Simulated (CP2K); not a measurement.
The system is AgAu.

```
Ag Au
1.0
     3.05738    0.00000    0.00000
     0.00000    3.05738    0.00000
     0.00000    0.00000    4.29529
Ag Au
1 1
Direct
  0.00000 0.00000 0.00000
  0.50000 0.50000 0.50000
```

The cell was built by a generator and needn't be a form met in nature.

Base run:

```yaml
Program: CP2K 2026.2
Functional: vdW-DF-cx
Potentials_or_basis: POTENTIAL_UZH Ag GTH-PBE-q11, Au GTH-PBE-q11; TZVP-MOLOPT-PBE-GTH basis
Density_cutoff: 9524 eV
k_mesh: 9 × 9 × 6
Occupations: fermi-dirac, width 0.05 eV
Spin: no spin polarisation
```

Its results: band gap on the k mesh none (metal or under the smearing width); pressure -12.7 GPa.

Q: After a change of settings the same cell gave: band gap on the k mesh none (metal or under the smearing width); pressure -14.9 GPa. Which change was it?
A. functional from vdW-DF-cx to optB88-vdW
B. functional from vdW-DF-cx to PBE
C. functional from vdW-DF-cx to LDA
D. functional from vdW-DF-cx to r2SCAN

A: D.

Caveats: the potentials were made for another functional, which shifts forces and pressure; the basis of atomic orbitals isn't converged, which shifts pressures, moduli and gaps; spin-orbit coupling is left out, which moves the levels of the heavy elements (some runs).

Time and hardware: 7 timed runs behind this (inputs of 2 atoms) took 93 s to 4.1 min of wall time each (median 1.7 min), on one thread of Arm Neoverse V1. Of these: LDA band structure, 93 s; PBE single point, 1.7 min; vdW-DF-cx single point, 1.7 min; r2SCAN band structure, 4.1 min. This isn't a like-for-like benchmark. The hosts were shared with other jobs, which can slow a run.
